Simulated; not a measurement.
These are results of an electronic-structure code, DFT PBE, scalar-relativistic, plane waves, PAW, not measurements. Settings: cutoff 420 eV, Γ-centred meshes spaced at most about 0.3 Å⁻¹, and about 0.25 Å⁻¹ or finer for metals (2π included), Gaussian smearing. Collinear spin in cells that started with moments and kept them past the coarse steps, no spin elsewhere.

These are static total energies at zero pressure. All come from trial cells, and lower structures may exist.

Question: Order these relaxed structures of Co2Si3Ru by energy, lowest first, with the energy over the lowest of them.
A.

```
CELL_PARAMETERS angstrom
3.99687 0.00000 0.00000
-1.99843 3.46139 0.00000
0.00000 0.00000 5.02888
ATOMIC_POSITIONS crystal
Co 0.66667 0.33333 0.83506
Co 0.33333 0.66667 0.16494
Si 0.00000 0.00000 0.00000
Si 0.33333 0.66667 0.68850
Si 0.66667 0.33333 0.31150
Ru 0.00000 0.00000 0.50000
```

B.

```
CELL_PARAMETERS angstrom
2.88877 0.00000 0.00000
0.00000 2.88877 0.00000
0.00000 0.00000 8.20592
ATOMIC_POSITIONS crystal
Co 0.00000 0.00000 0.84080
Co 0.00000 0.00000 0.15920
Si 0.50000 0.50000 0.00000
Si 0.50000 0.50000 0.31919
Si 0.50000 0.50000 0.68081
Ru 0.00000 0.00000 0.50000
```

Answer: B (0 meV/atom), A (32 meV/atom). Forms: B P4/mmm, no spin; A P-3m1, moments up to 0.8 μB. Counting Si atoms around Co and Ru (those within 1.25 times the shortest such distance or 1.15 times the sum of covalent radii): B has Co 8, Ru 8; A has Co 8, Ru 8.

Another magnetic order may lie lower. Trial moments died out on the coarse mesh in P4/mmm; another magnetic start might hold. Cells relaxed within their symmetry can be saddle points. Some structure types and database cells were kept out of the candidates from the start, so a known form may be missing.

Wall time of the runs with 6 atoms in the input, where recorded: PBE single point, 12 s; PBE cell relaxation (2 runs), 1.7 to 3.8 min each. They ran on one thread of Arm Neoverse V2. Launch command: `dft run input.yaml --threads 1 --pin off --max-ram 2560MiB --backend cpu --events-out ev --progress --plain --runs-dir out`. The times give a sense of scale, and aren't a controlled comparison. The hosts were shared with other jobs. The program was a development build.
